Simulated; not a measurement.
BeS (honeycomb monolayer), relaxed with r2SCAN: 6 runs in a plane-wave code, each a calculation of independent-particle optics. The sheet's in-plane cell has a = 3.449 Å, b = 3.449 Å (γ = 120.0°), and its outermost atoms lie 0.00 Å apart along the normal. Around Be lie 3 S at 1.99 Å; around S lie 3 Be at 1.99 Å. These are computed values for a spin-unpolarised cell that may be hypothetical; none is a measurement.

```
Be S
1.0
     3.44874    0.00000    0.00000
    -1.72437    2.98670    0.00000
     0.00000    0.00000   24.60000
Be S
1 1
Direct
  0.33333 0.66667 0.33333
  0.66667 0.33333 0.33333
```
The sheet repeats along a and b alone.

On meshes this coarse, single peaks can be features of the mesh. No local fields, no excitons; the zone sum runs over the cells of the mesh, and ε∞ includes the bands left out of the spectrum. Up to four peaks are listed, those above 15 % of the tallest and inside the complete range; the four can differ from row to row. Rows marked drawn have settings drawn at random (some not listed).

```
functional   k mesh  broadening (eV)    scissors (eV)  range (eV)  settings  direct gap on the mesh before scissors (eV)  ε∞ xx  ε∞ yy  ε∞ zz  complete up to (eV)  tallest peaks of mean ε₂ (eV)
       PBE    6×6×1              0.1             0.00        0–19    chosen                                         4.61   1.60   1.60   1.32                 19.0                 4.80 5.60 7.40
    r2SCAN    6×6×1              0.1             0.00        0–19    chosen                                         5.25   1.52   1.52   1.30                 19.0           5.40 6.25 8.05 10.45
       PBE    6×6×1              0.1  1.18 (to HSE06)        0–19    chosen                                         4.61   1.51   1.51   1.29                 19.0                 5.95 6.75 8.60
    PBEsol    6×6×1             0.15             2.50        0–30     drawn                                         4.54   1.45   1.45   1.26                 30.0                      7.20 9.80
       LDA  12×12×1             0.15             0.30      0.5–10     drawn                                         4.43   1.60   1.60   1.32                 10.0                      4.90 7.60
```

Q: Estimate from these rows what the further settings give.

| functional | k mesh | broadening (eV) | scissors (eV) | range (eV) | settings |
| --- | --- | --- | --- | --- | --- |
| PBEsol | 6×6×1 | 0.15 | 0.00 | 0–10 | drawn |

A:
```json
{"functional": "PBEsol", "k mesh": "6×6×1", "broadening (eV)": "0.15", "scissors (eV)": "0.00", "range (eV)": "0–10", "settings": "drawn", "direct gap on the mesh before scissors (eV)": "4.54", "ε∞ xx": "1.62", "ε∞ yy": "1.62", "ε∞ zz": "1.32", "complete up to (eV)": "10.0", "tallest peaks of mean ε₂ (eV)": "4.80 7.30"}
```

A sheet's ε refers to the whole height of the cell: ε − 1 falls as one over that height, zz lacks the depolarisation, and means are over the plane.

The fundamental gap is indirect (4.48 eV with PBE on 6×6×1); the table holds the direct one. The two differ by only 0.13 eV.

Time and hardware: 6 timed runs behind this (inputs of 2 atoms) took 9.1 to 20 s of wall time each (median 14 s), on 2 threads of AMD EPYC 7R13 (Zen 3). Launch command: `dft run input.yaml --threads 2 --pin off --max-ram 29491MiB --backend cpu --events-out ev --progress --plain --runs-dir out`. The hosts were shared, so the times are rough. The program was a development build.
